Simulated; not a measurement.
Computed with DFT PBE, scalar-relativistic, plane waves, PAW. All cells share a 420 eV cutoff and Γ-centred k meshes spaced about 0.3 Å⁻¹ or finer (0.25 for metals, 2π included). No spin polarisation.

These are static total energies at zero pressure.

Compare these two cells of PC, each relaxed at this level.

1.

```yaml
crystal:
  lattice:
    - [2.93163, 0.00000, 0.00000]
    - [-1.46581, 2.53886, 0.00000]
    - [0.00000, 0.00000, 15.35747]
  atoms:
    - { symbol: P, position: [0.00000, 0.00000, 0.17439] }
    - { symbol: P, position: [0.00000, 0.00000, 0.67439] }
    - { symbol: P, position: [0.00000, 0.00000, 0.32561] }
    - { symbol: P, position: [0.00000, 0.00000, 0.82561] }
    - { symbol: C, position: [0.66667, 0.33333, 0.14106] }
    - { symbol: C, position: [0.33333, 0.66667, 0.64106] }
    - { symbol: C, position: [0.66667, 0.33333, 0.35894] }
    - { symbol: C, position: [0.33333, 0.66667, 0.85894] }
```

2.

```yaml
crystal:
  lattice:
    - [-1.44386, 1.88256, 5.40535]
    - [1.44386, -1.88256, 5.40535]
    - [1.44386, 1.88256, -5.40535]
  atoms:
    - { symbol: P, position: [0.62586, 0.12586, 0.50000] }
    - { symbol: P, position: [0.37414, 0.87414, 0.50000] }
    - { symbol: C, position: [0.18109, 0.00000, 0.18109] }
    - { symbol: C, position: [0.81891, 0.00000, 0.81891] }
```

**Question.** Which form is favoured at zero pressure, and by what margin per atom?

**Answer.** They are level within the accuracy (under 1 meV/atom apart). Cell 1 has space group P6_3/mmc (No. 194), 14.3 Å³/atom and a gap of 0.12 eV on its mesh; cell 2 has space group Immm (No. 71), 14.7 Å³/atom and no gap. Counting C atoms around P (those within 1.25 times the shortest such distance or 1.15 times the sum of covalent radii, 1.27 where that leaves under three), cell 1 has P 3 and cell 2 has P 2. Cell 1 holds P–P pairs (shortest 2.32 Å); cell 2 holds C–C pairs (shortest 1.36 Å). Even the lower one lies +0.56 eV/atom against the reference forms of the elements (uncorrected), so neither is stable at this level. In cell 1, P has 3 C at 1.77 Å and 1 P at 2.32 Å; around C lie 3 P at 1.77 Å. In cell 2, P has 2 C at 1.81 Å; C has 1 C at 1.36 Å and 2 P at 1.81 Å. Both come from trial cells of a structure search, whose lowest cell (Pnnm, 12.1 Å³/atom) lies 133 meV/atom below the lower of the two.

The k mesh leaves some 4 meV/atom of noise in the energy of each metallic cell. No dispersion correction is applied, so the spacing and binding between layers, chains or molecules are poorly described (P6_3/mmc, Immm), and this can change margins and order among such cells. Kohn–Sham gaps at this level usually fall short of measured ones. Trial moments fell under 0.15 μB along the way in Immm; another start might hold them. Small gaps are read on the mesh alone, and bands can cross between its points. With atoms moved at random, cell 2 ended within 5 meV/atom of its own energy, in a cell of lower symmetry. Other cells relaxed within their symmetry can be saddle points. Some types were kept out of the candidates beforehand, so the set may lack a known form.

Wall times, where recorded: PBE single point (2 runs, 4 atoms), 7.2 to 7.5 s each; PBE cell relaxation (3 runs, 4 to 8 atoms), 31 s to 2.5 min each. They ran on one thread of Intel Xeon Platinum 8488C (Sapphire Rapids). Launch command: `dft run input.yaml --threads 1 --pin off --max-ram 2560MiB --backend cpu --events-out ev --progress --plain --runs-dir out`. Each time covers all that its run computed. The hosts were shared, and the program was a development build.
